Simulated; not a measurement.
**Calculated with an electronic-structure code: SrNiO₂, settings compared**

input.yaml:

```yaml
crystal:
  lattice:
    - [3.569646, 0.0, 0.0]
    - [1.784823, -8.154123, 0.0]
    - [0.0, 0.0, -3.88144]
  atoms:
    - { symbol: O, position: [0.942, 0.116, 0.75] }
    - { symbol: O, position: [0.058, 0.884, 0.25] }
    - { symbol: O, position: [0.181, 0.638, 0.75] }
    - { symbol: O, position: [0.819, 0.362, 0.25] }
    - { symbol: Ni, position: [0.062, 0.876, 0.75] }
    - { symbol: Ni, position: [0.938, 0.124, 0.25] }
    - { symbol: Sr, position: [0.32, 0.36, 0.75] }
    - { symbol: Sr, position: [0.68, 0.64, 0.25] }
  symmetry: { tolerance: 0.0003 }
kpoints:
  mp_grid: { grid: [5, 5, 5], shift: [0, 0, 0] }
magnetization:
  spin_polarized: false
scf:
  occupations: { method: fermi_dirac, width: 0.0583 }
hamiltonian:
  pseudopotentials: { kind: paw }
  xc: pbe
basis:
  ecutwfc: 420
output:
  forces: true
  stress: true
  eigenvalues: true
relax:
  max_steps: 40
  cell: {}
```

Launch command:

```bash
dft run input.yaml --threads 1 --pin off --max-ram 2560MiB --backend cpu --events-out ev --progress --plain --runs-dir out
```

Origin of the cell: a known structure type with other elements, at an estimated volume, so it need not be a known compound.

Output of this run (shortened):

```
Pseudopotentials: kind: paw
Pseudopotential: O, paw, valence charge 6, recommended cutoff 420 eV (normal), O.paw
Pseudopotential: Ni, paw, valence charge 18, recommended cutoff 420 eV (normal), Ni.paw
Pseudopotential: Sr, paw, valence charge 10, recommended cutoff 420 eV (normal), Sr.paw
Functional definition: PBE
  exchange = pbe_x(kappa = kappa, mu = beta*pi^2/3)
  correlation = pbe_c(beta = beta)
Crystal: 8 atoms, lattice volume = 112.978 Å³
Basis set: ecut = 420 eV, 2195 PW (Γ), exchange–correlation on 48×120×54 points (8 copies of the dense FFT grid, shifted against one another)
Bands: 48, of which v1, the nominal top of the filled ones, is band 40 counted from 1 (39 counted from 0)
Symmetry: 8 space group operations
Space group: Cmcm (ITA 63), of the structure as read, at distance tolerance 1.5e-3 Å
[… 7 lines left out …]
Initial density: superposition of atomic densities (neutral atoms: chi_scale 0, normalization atom), corrected by the library's trained network
Functional: x = pbe(κ = 0.804, μ = 0.219515), c = pbe(β = 0.066725)
SCF iter   1: F=—  HF=-21041.374415 eV  Δρ=7.78e-3  dr2=4.34e-2  defer=19
SCF iter   2: F=—  HF=-21041.381478 eV  Δρ=1.03e-2  dr2=2.82e-2  defer=49
SCF iter   3: F=—  HF=-21041.372861 eV  Δρ=3.31e-3  dr2=6.52e-3  defer=49
SCF iter   4: F=—  HF=-21041.372326 eV  Δρ=1.97e-3  dr2=3.87e-3  defer=49
SCF iter   5: F=—  HF=-21041.372074 eV  Δρ=1.50e-3  dr2=1.88e-3  defer=49
SCF iter   6: F=—  HF=-21041.371882 eV  Δρ=4.27e-4  dr2=1.65e-4  defer=49
SCF iter   7: F=—  HF=-21041.371865 eV  Δρ=1.20e-4  dr2=1.37e-5  defer=49
SCF iter   8: F=—  HF=-21041.372052 eV  Δρ=3.21e-5  dr2=8.63e-7  defer=49
SCF iter   9: F=—  HF=-21041.372052 eV  Δρ=1.75e-5  dr2=1.82e-7  defer=49
SCF iter  10: F=-21041.372052 eV  HF=-21041.372052 eV  Δρ=3.45e-6  dr2=1.00e-8
relax step   1: F+E_penalty+E_count = -21041.372052 eV  Δ(F+E_penalty+E_count) = +0.000e0 eV  max|allowed force component| = 2.532e0 eV/Å  Δτ_max = 0.0000 Å  P = -0.897 GPa  Ω = 112.978 Å³  ( […]
relax step   2: F+E_penalty+E_count = -21041.911412 eV  Δ(F+E_penalty+E_count) = -5.394e-1 eV  max|allowed force component| = 8.972e-1 eV/Å  Δτ_max = 0.1948 Å  P = -1.340 GPa  Ω = 112.910 Å³ […]
relax step   3: F+E_penalty+E_count = -21042.019754 eV  Δ(F+E_penalty+E_count) = -1.083e-1 eV  max|allowed force component| = 5.739e-1 eV/Å  Δτ_max = 0.0314 Å  P = -0.871 GPa  Ω = 113.779 Å³ […]
relax step   4: F+E_penalty+E_count = -21042.058775 eV  Δ(F+E_penalty+E_count) = -3.902e-2 eV  max|allowed force component| = 1.634e-1 eV/Å  Δτ_max = 0.0335 Å  P = +0.379 GPa  Ω = 113.602 Å³ […]
relax step   5: F+E_penalty+E_count = -21042.070469 eV  Δ(F+E_penalty+E_count) = -1.169e-2 eV  max|allowed force component| = 7.356e-2 eV/Å  Δτ_max = 0.0273 Å  P = +0.195 GPa  Ω = 113.489 Å³ […]
[… 3 lines left out …]
relax step   9: F+E_penalty+E_count = -21042.079710 eV  Δ(F+E_penalty+E_count) = -8.642e-3 eV  max|allowed force component| = 5.312e-4 eV/Å  Δτ_max = 0.0000 Å  P = +0.122 GPa  Ω = 113.755 Å³  stress off target by 4.14e-1 GPa […]
relax step  10: F+E_penalty+E_count = -21042.079506 eV  Δ(F+E_penalty+E_count) = +2.035e-4 eV  max|allowed force component| = 2.411e-3 eV/Å  Δτ_max = 0.0016 Å  P = +0.014 GPa  Ω = 114.036 Å³ […]
relax step  11: F+E_penalty+E_count = -21042.080344 eV  Δ(F+E_penalty+E_count) = -8.375e-4 eV  max|allowed force component| = 2.584e-3 eV/Å  Δτ_max = 0.0000 Å  P = +0.018 GPa  Ω = 114.036 Å³  stress off target by 7.28e-2 GPa […]
relax step  12: F+E_penalty+E_count = -21042.080212 eV  Δ(F+E_penalty+E_count) = +1.315e-4 eV  max|allowed force component| = 7.901e-4 eV/Å  Δτ_max = 0.0007 Å  P = +0.001 GPa  Ω = 114.088 Å³ […]
relax step  13: F+E_penalty+E_count = -21042.080358 eV  Δ(F+E_penalty+E_count) = -1.464e-4 eV  max|allowed force component| = 7.760e-4 eV/Å  Δτ_max = 0.0000 Å  P = +0.001 GPa  Ω = 114.088 Å³  stress off target by 6.49e-3 GPa […]
SCF 13 converged in 8 iterations: F = -21042.080359 eV  dr2 = 8.78e-12
basis re-selected at this cell: Δ(F+E_penalty+E_count) = -1.464e-4 eV, ΔP = +0.001 GPa vs the last step (what re-selecting the basis moved, of the pressure what is left beyond the Pulay corre […]
SCF converged after 8 iterations
Free energy (F): -21042.080359 eV
Harris-Foulkes:  -21042.080359 eV  (|F-HF|=4.73e-11)
Internal energy: -21042.013088 eV  (E = F + TS)
E sigma→0 (E₀):  -21042.046723 eV
Entropy (-TS):   -0.067271 eV (-8.409 meV/atom)
Fermi energy:    9.795075 eV
--- Per-component energies (eV) ---
  E_band       = -981.431640
  E_kinetic    = 1753.519647
  E_local      = -13621.937084  (includes V_loc(G=0)·N_el)
  E_nonlocal   = 1872.068550
  E_hartree    = 5604.320840
  E_xc         = -811.979138
  E_vxc        = -920.154571  (∫ρ·V_xc dr)
  E_paw        = -9280.628885  (= ΣΔE_a)
  E_vpaw       = -1273.580249  (= ΣTr[D̂ρ^β])
  E_aug_tail   = 0.010312  (compensation charges beyond the density's cutoff)
  E_ewald      = -6557.387330
  E_smearing   = -0.067271  (= −TS)
  Σ components = -21042.080359   (vs F -21042.080359, Δ=0.00e0)
--- Forces (eV/Å), atoms counted from 1 ---
  atom   1  O      0.000000     0.000385     0.000000
  atom   2  O      0.000000    -0.000385    -0.000000
  atom   3  O      0.000000    -0.000776    -0.000000
  atom   4  O      0.000000     0.000776     0.000000
  atom   5  Ni     0.000000     0.000045     0.000000
  atom   6  Ni     0.000000    -0.000045    -0.000000
  atom   7  Sr     0.000000     0.000357     0.000000
  atom   8  Sr     0.000000    -0.000357    -0.000000
  max |Σ_I F_I| component: 1.08e-19 eV/Å
--- Stress (GPa, compression-positive) ---
        0.006495      -0.000000      -0.000000
       -0.000000      -0.000206       0.000000
       -0.000000       0.000000      -0.002042
  P = ⅓ Tr σ = 0.0014 GPa (0.014 kbar)
--- Relaxed structure (10 steps of the walk, 10 accepted, 3 SCFs on fresh bases) ---
  F+E_penalty+E_count = -21042.080358 eV   max|allowed force component| = 7.760e-4 eV/Å   (the final SCF, on the basis selected at the relaxed cell)
  cell:  # Å, volume = 114.0880 Å³
    - [3.724153, 0.0, 0.0]
    - [1.862076, -8.136714, 0.0]
    - [0.0, 0.0, -3.764986]
  atoms:
    - { symbol: O, position: [0.948650, 0.102701, 0.750000] }
    - { symbol: O, position: [0.051350, 0.897299, 0.250000] }
    - { symbol: O, position: [0.180187, 0.639627, 0.750000] }
    - { symbol: O, position: [0.819813, 0.360373, 0.250000] }
    - { symbol: Ni, position: [0.064416, 0.871167, 0.750000] }
    - { symbol: Ni, position: [0.935584, 0.128833, 0.250000] }
    - { symbol: Sr, position: [0.333408, 0.333184, 0.750000] }
    - { symbol: Sr, position: [0.666592, 0.666816, 0.250000] }
```

The same input was run again with these changes:

1. `hamiltonian.dispersion` default → d3bjatm; `hamiltonian.xc` pbe → revpbe
2. `scf.eigensolver.kind` default → davidson; `basis.precision` default → f64; `scf.initial_density.chi_scale` default → 0.1
3. `kpoints.mp_grid.grid` [5, 5, 5] → [8, 8, 8]
4. `hamiltonian.hubbard` default → { sites: [{ species: Ni, l: d, u_eff: 5.0 }], double_counting: fll }; `kpoints.mp_grid.grid` [5, 5, 5] → [2, 2, 2]

```json
{"run": "base", "end": "converged", "SCF iterations": "106", "volume (Å³/atom)": "14.26", "max force component (eV/Å)": "0.001", "moment (μB)": "–", "ΔE(σ→0) (meV/atom)": "0"}
{"run": "1", "end": "converged", "SCF iterations": "91", "volume (Å³/atom)": "13.90", "max force component (eV/Å)": "0.001", "moment (μB)": "–", "ΔE(σ→0) (meV/atom)": "–"}
{"run": "2", "end": "converged", "SCF iterations": "107", "volume (Å³/atom)": "14.26", "max force component (eV/Å)": "0.001", "moment (μB)": "–", "ΔE(σ→0) (meV/atom)": "0.00"}
{"run": "3", "end": "converged", "SCF iterations": "81", "volume (Å³/atom)": "14.25", "max force component (eV/Å)": "0.009", "moment (μB)": "–", "ΔE(σ→0) (meV/atom)": "0.42"}
{"run": "4", "end": "converged", "SCF iterations": "79", "volume (Å³/atom)": "14.41", "max force component (eV/Å)": "0.001", "moment (μB)": "–", "ΔE(σ→0) (meV/atom)": "–"}
```

Energies are compared only where functional, datasets, charge and starting cell are the same.

Not properties of the system: run 4 (too coarse or loose: `kpoints.mp_grid.grid` = [2, 2, 2]).

Caveats of the base run: no spin polarisation, so a magnetic state may lie lower; the k mesh is coarse if the cell is a metal; the relaxation held the start's symmetry, so the end may be a saddle point.

Run 1: forces of this functional can be a tenth off on datasets made under PBE.

The base run ran for 2 min on 1 thread of Arm Neoverse V2, with other jobs on the host, peak memory 0.44 GiB, from the program's own first density.
